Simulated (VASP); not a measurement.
## From VASP inputs to the unnamed code: GeSe (strained rocksalt)

INCAR

```
ISMEAR = -1
LASPH = .TRUE.
IBRION = -1
PREC = Accurate
SIGMA = 0.02
NBANDS = 17
GGA = PE
NELM = 120
LWAVE = .FALSE.
LCHARG = .FALSE.
NSW = 0
ENCUT = 520
LREAL = .FALSE.
EDIFF = 1E-7
ISIF = 2
```

KPOINTS

```
KPOINTS created by Atomic Simulation Environment
0
Gamma
8 8 8
0 0 0
```

KPOINTS_OPT

```
special points
8
Reciprocal
0.0000000000 0.0000000000 0.0000000000 1
0.5000000000 0.0000000000 0.5000000000 1
0.6250000000 0.2500000000 0.6250000000 1
0.3750000000 0.3750000000 0.7500000000 1
0.5000000000 0.5000000000 0.5000000000 1
0.5000000000 0.2500000000 0.7500000000 1
-0.0117190000 0.0087890000 0.4986980000 1
-0.0205080000 -0.0128580000 0.4921880000 1
```

POSCAR

```
Ge Se
 1.0000000000000000
     0.0000000000000000    2.8108905653999998    2.7827816597999999
     2.8108905653999998    0.0000000000000000    2.7827816597999999
     2.8108905653999998    2.8108905653999998    0.0000000000000000
 Ge  Se
   1   1
Cartesian
  0.0000000000000000  0.0000000000000000  0.0000000000000000
  2.8108905653999998  2.8108905653999998  2.7827816597999999
```

VASP ran with the recommended PBE PAW datasets (20 valence electrons in the cell).

Problem. Write an unnamed-code input for this cell and level of theory.

Solution. 

```yaml
crystal:
  lattice:
    - [0.0, 2.8108905654, 2.7827816598]
    - [2.8108905654, 0.0, 2.7827816598]
    - [2.8108905654, 2.8108905654, 0.0]
  atoms:
    - { symbol: Ge, position: [0.0, 0.0, 0.0] }
    - { symbol: Se, position: [0.5, 0.5, 0.5] }
kpoints:
  mp_grid: { grid: [8, 8, 8] }
  band_path:
    path:
      - [0.0, 0.0, 0.0]
      - [0.5, 0.0, 0.5]
      - [0.625, 0.25, 0.625]
      - [0.375, 0.375, 0.75]
      - [0.5, 0.5, 0.5]
      - [0.5, 0.25, 0.75]
      - [-0.011719, 0.008789, 0.498698]
      - [-0.020508, -0.012858, 0.492188]
    npoints: 1
hamiltonian:
  xc: pbe
scf:
  occupations: { method: fermi_dirac, width: 0.02 }
  n_extra_bands: 4
output:
  forces: true
  stress: true
  eigenvalues: true
```

Other inputs would serve too.

```
                              VASP  unnamed
gap between bands v and c  0.00 eV  0.00 eV
         least direct gap  0.00 eV  0.00 eV
                 pressure  2.0 GPa  1.9 GPa
```

The two codes use different PAW datasets and cutoffs. VASP's cell holds 20 valence electrons and the unnamed code's 30. The unnamed code's stress includes a Pulay correction; VASP's doesn't.

Timing: the PBE single point behind this (2 atoms in its input) took 53 s (wall time) on one MPI rank of Intel Xeon Platinum 8488C. Command: `mpirun -np 1 vasp_std`. The host was shared with other jobs.
